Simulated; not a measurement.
**HfI4: a trial structure relaxed**

Aim: relax a trial structure of HfI4 and see where it ends.

Computed with an electronic-structure code (DFT PBE, scalar-relativistic, plane waves, PAW, unless a step's input says otherwise).

### 1 Starting point

It takes space group Pm-3m (No. 221, cubic). The conventional cell has a = 6.419 Å, b = 6.419 Å, c = 6.419 Å, α = 90.00°, β = 90.00°, γ = 90.00°. Around I (site symmetry 4/mmm) lie 2 I at 3.21 Å. I (site symmetry m-3m) is surrounded by 6 I at 3.21 Å.

Structure file:

```xyz
5
Lattice="6.4187 0.0000 0.0000 0.0000 6.4187 0.0000 0.0000 0.0000 6.4187" Properties=species:S:1:pos:R:3 pbc="T T T"
Hf    3.2094    3.2094    3.2094
I     3.2094    0.0000    0.0000
I     0.0000    3.2094    0.0000
I     0.0000    0.0000    3.2094
I     0.0000    0.0000    0.0000
```

The cell is invented: random cell by space group and Wyckoff sites (Pm-3m, No. 221). Its size is a rough estimate.

### 2 The guess as it stands, on a coarse mesh

Contents of input.yaml:

```yaml
crystal:
  lattice:
    - [6.41872618, 0.0, 0.0]
    - [0.0, 6.41872618, 0.0]
    - [0.0, 0.0, 6.41872618]
  atoms:
    - { symbol: Hf, position: [0.5, 0.5, 0.5] }
    - { symbol: I, position: [0.5, 0.0, 0.0] }
    - { symbol: I, position: [0.0, 0.5, 0.0] }
    - { symbol: I, position: [0.0, 0.0, 0.5] }
    - { symbol: I, position: [0.0, 0.0, 0.0] }
basis:
  ecutwfc: 420
kpoints:
  mp_grid: { grid: [4, 4, 4] }
hamiltonian:
  xc: pbe
scf:
  occupations: { method: gaussian, width: 0.1 }
  lower_state_search: "off"
output:
  forces: true
  stress: true
  eigenvalues: true
```

On the command line:

```console
$ dft run input.yaml --threads 1 --pin off --max-ram 2048MiB --backend cpu --events-out ev --progress --plain --runs-dir out
```

Output, cut to the lines that bear on the results:

```text
[...]
SCF converged after 17 iterations
Free energy (F): -45767.188480 eV
[...]
E sigma→0 (E₀):  -45767.132831 eV
Entropy (-TS):   -0.111298 eV (-22.260 meV/atom)
Fermi energy:    4.256925 eV
[...]
--- Forces (eV/Å), atoms counted from 1 ---
  atom   1  Hf     0.00000000    -0.00000000     0.00000000
  atom   2  I      0.00000000    -0.00000000    -0.00000000
  atom   3  I      0.00000000     0.00000000     0.00000000
  atom   4  I     -0.00000000    -0.00000000     0.00000000
  atom   5  I      0.00000000     0.00000000     0.00000000
[...]
--- Stress (GPa, compression-positive) ---
       -0.903393       0.000000       0.000000
        0.000000      -0.903393       0.000000
        0.000000       0.000000      -0.903393
  P = ⅓ Tr σ = -0.9034 GPa (-9.034 kbar)
--- Band table (eV; the first three rows and the last of 10) ---
[...]
```

Wall time 32 s (1 thread of AMD EPYC, shared host); peak memory 0.59 GiB.

Read-out: pressure -0.9 GPa, largest force 0.00 eV/Å, gap on this mesh none (metal). A guess like this is first relaxed loosely on the coarse mesh.

### 3 Rough relaxation on the coarse mesh

input.yaml: that of step 2 with these lines changed.

```diff
@@ -24 +24,6 @@
   eigenvalues: true
+relax:
+  adjacent_minimum: "off"
+  f_tol: 0.04
+  max_steps: 70
+  cell: { stress_tol: 0.4 }
```

On the command line:

```console
$ dft run input.yaml --threads 1 --pin off --max-ram 2048MiB --backend cpu --events-out ev --progress --plain --runs-dir out
```

Output, cut to the lines that bear on the results:

```text
Warning: RAYON_NUM_THREADS=1 ignored (pool sized by the plan → 1); use --threads N
[...]
Pseudopotentials: kind: paw
Pseudopotential: Hf, paw, valence charge 26, recommended cutoff 420 eV (normal), Hf.paw
Pseudopotential: I, paw, valence charge 17, recommended cutoff 420 eV (normal), I.paw
Functional definition: PBE
[...]
Crystal: 5 atoms, lattice volume = 264.452 Å³
Basis set: ecut = 420 eV, 5185 PW (Γ), exchange–correlation on 90×90×90 points (8 copies of the dense FFT grid, shifted against one another)
Bands: 57, of which v1, the nominal top of the filled ones, is band 47 counted from 1 (46 counted from 0)
Symmetry: 48 space group operations
Space group: Pm-3m (ITA 221), of the structure as read, at distance tolerance 6.4e-5 Å
k-points: 10 of 64
[...]
SCF iter   1: F=—  HF=-45767.663894 eV  |F-HF|=—  |Δ(HF+E_count)|=         —  Δρ=1.89e-2  dr2=4.73e0  ethr=1.77e-3  ⟨swp⟩=9.1  Hψ=2293  notcnv=0
[...]
        0.117498       0.000000       0.000000
        0.000000       0.117498       0.000000
        0.000000       0.000000       0.117498
  P = ⅓ Tr σ = 0.1175 GPa (1.175 kbar)
--- Band table (eV; the first three rows and the last of 10) ---
[...]
--- Relaxed structure (3 steps of the walk, 3 accepted, 1 SCFs on fresh bases) ---
  F+E_penalty+E_count = -45767.24432528 eV   max|allowed force component| = 1.346e-29 eV/Å   (the final SCF, on the basis selected at the relaxed cell)
  cell:  # Å, volume = 243.8938 Å³
    - [6.247893218987048, 8.024708101613482e-36, -2.4395112628904986e-33]
    - [-1.0191379289049122e-33, 6.247893218987048, 0.0]
    - [-1.4123486258839729e-33, 0.0, 6.247893218987048]
  atoms:
    - { symbol: Hf, position: [0.5, 0.5, 0.5] }
    - { symbol: I, position: [0.5, -3.250526735846749e-36, -9.376519433398885e-37] }
    - { symbol: I, position: [-8.25133710007029e-36, 0.5, 3.125506477314508e-37] }
    - { symbol: I, position: [-4.500729326869894e-36, -7.5012155508671305e-37, 0.5] }
    - { symbol: I, position: [4.250688805681085e-36, 4.250688809598914e-36, 6.2510129557205866e-37] }
```

It took 1.8 min on 1 thread of AMD EPYC, shared host; peak memory 0.6 GiB.

Relaxation path:

| step | energy from step 1 (eV/cell) | largest force component (eV/Å) | pressure (GPa) | volume (Å³) |
| --- | --- | --- | --- | --- |
| 1 | 0.0000 | 0.0000 | -0.90 | 264.45 |
| 2 | -0.0336 | 0.0000 | -0.62 | 257.54 |
| 3 | -0.0579 | 0.0000 | 0.12 | 243.89 |
| 4 | -0.0558 | 0.0000 | 0.12 | 243.89 |

Step 1 is the start. Step 4 repeats the geometry before it on a plane-wave basis chosen anew for that cell, so its energy need not be comparable with the rows above.

|  | before | after | change |
| --- | --- | --- | --- |
| a (Å) | 6.419 | 6.248 | -2.7 % |
| b (Å) | 6.419 | 6.248 | -2.7 % |
| c (Å) | 6.419 | 6.248 | -2.7 % |
| volume (Å³/atom) | 52.89 | 48.78 | -7.8 % |
| shortest distance (Å) | 3.209 | 3.124 | -2.7 % |
| space group (0.01 Å) | Pm-3m | Pm-3m | same |

Forces and stress were held to the start's 48 operations: a distortion of lower symmetry was not tested.

### 4 Relaxation on the finer mesh

The end of the coarse run is made exact in the group found at a tolerance of 0.06 Å and reduced to its primitive cell.

Contents of input.yaml:

```yaml
crystal:
  lattice:
    - [6.247893219, 0.0, 0.0]
    - [0.0, 6.247893219, 0.0]
    - [0.0, 0.0, 6.247893219]
  atoms:
    - { symbol: Hf, position: [0.5, 0.5, 0.5] }
    - { symbol: I, position: [0.5, 0.0, 0.0] }
    - { symbol: I, position: [0.0, 0.5, 0.0] }
    - { symbol: I, position: [0.0, 0.0, 0.5] }
    - { symbol: I, position: [0.0, 0.0, 0.0] }
basis:
  ecutwfc: 420
kpoints:
  mp_grid: { grid: [6, 6, 6] }
hamiltonian:
  xc: pbe
scf:
  occupations: { method: gaussian, width: 0.1 }
output:
  forces: true
  stress: true
  eigenvalues: true
relax:
  adjacent_minimum: "off"
  f_tol: 0.01
  max_steps: 80
  cell: { stress_tol: 0.05 }
```

On the command line:

```console
$ dft run input.yaml --threads 1 --pin off --max-ram 2048MiB --backend cpu --events-out ev --progress --plain --runs-dir out
```

Output, cut to the lines that bear on the results:

```text
Warning: RAYON_NUM_THREADS=1 ignored (pool sized by the plan → 1); use --threads N
[...]
[... 4 set-up lines as earlier in the session ...]
[...]
Crystal: 5 atoms, lattice volume = 243.894 Å³
Basis set: ecut = 420 eV, 4801 PW (Γ), exchange–correlation on 90×90×90 points (8 copies of the dense FFT grid, shifted against one another)
Bands: 57, of which v1, the nominal top of the filled ones, is band 47 counted from 1 (46 counted from 0)
[... 1 set-up line as earlier in the session ...]
Space group: Pm-3m (ITA 221), of the structure as read, at distance tolerance 6.2e-5 Å
k-points: 20 of 216
[...]
SCF iter   1: F=—  HF=-45767.804687 eV  |F-HF|=—  |Δ(HF+E_count)|=         —  Δρ=7.43e-3  dr2=3.89e-1  ethr=1.77e-3  ⟨swp⟩=8.7  Hψ=4620  notcnv=0
[...]
        0.000000      -0.000000       0.012970
  P = ⅓ Tr σ = 0.0130 GPa (0.130 kbar)
--- Band table (eV; the first three rows and the last of 20) ---
[...]
--- Relaxed structure (3 steps of the walk, 3 accepted, 1 SCFs on fresh bases) ---
  F+E_penalty+E_count = -45767.75480810 eV   max|allowed force component| = 3.849e-29 eV/Å   (the final SCF, on the basis selected at the relaxed cell)
  cell:  # Å, volume = 237.7853 Å³
    - [6.195290547369934, 2.0382758578098244e-33, 1.6049416203226964e-34]
    - [2.0382758578098244e-33, 6.195290547369934, 0.0]
    - [1.6049416203226964e-34, 0.0, 6.195290547369934]
  atoms:
    - { symbol: Hf, position: [0.49999999999999994, 0.49999999999999994, 0.49999999999999994] }
    - { symbol: I, position: [0.49999999999999994, -1.0917283072495116e-36, 2.2476759262762226e-37] }
    - { symbol: I, position: [7.321001588830749e-36, 0.49999999999999994, 4.655900132920625e-37] }
    - { symbol: I, position: [6.678808467133664e-36, -2.0871276471041873e-37, 0.49999999999999994] }
    - { symbol: I, position: [2.1834566146373087e-36, -5.8279025802794634e-36, -1.6054827999439408e-38] }
```

It took 3 min on 1 thread of AMD EPYC, shared host; peak memory 0.66 GiB.

Relaxation path:

| step | energy from step 1 (eV/cell) | largest force component (eV/Å) | pressure (GPa) | volume (Å³) |
| --- | --- | --- | --- | --- |
| 1 | 0.0000 | 0.0000 | -0.39 | 243.89 |
| 2 | -0.0054 | 0.0000 | -0.22 | 241.22 |
| 3 | -0.0080 | 0.0000 | 0.01 | 237.79 |
| 4 | -0.0073 | 0.0000 | 0.01 | 237.79 |

Step 1 is the start. Step 4 repeats the geometry before it on a plane-wave basis chosen anew for that cell, so its energy need not be comparable with the rows above.

|  | before | after | change |
| --- | --- | --- | --- |
| a (Å) | 6.248 | 6.195 | -0.8 % |
| b (Å) | 6.248 | 6.195 | -0.8 % |
| c (Å) | 6.248 | 6.195 | -0.8 % |
| volume (Å³/atom) | 48.78 | 47.56 | -2.5 % |
| shortest distance (Å) | 3.124 | 3.098 | -0.8 % |
| space group (0.01 Å) | Pm-3m | Pm-3m | same |

Forces and stress were held to the start's 48 operations: a distortion of lower symmetry was not tested.

### 5 Results

| quantity | value |
| --- | --- |
| symmetry at the end (tolerance 0.05 Å) | space group Pm-3m (No. 221) |
| conventional cell | a = 6.195 Å, b = 6.195 Å, c = 6.195 Å, α = 90.00°, β = 90.00°, γ = 90.00° |
| volume | 47.56 Å³/atom |
| energy over the elements | +1.06 eV/atom |
| gap on the mesh | none (metal) |

**Reading.** The space group Pm-3m (No. 221) is kept, and the volume per atom shrinks by 10.1 % from the first guess. The formation energy is positive, so the separate elements lie lower. No finished test with a distortion of lower symmetry is shown, so the end may be a saddle point. Spin-orbit coupling is left out for Hf, I.
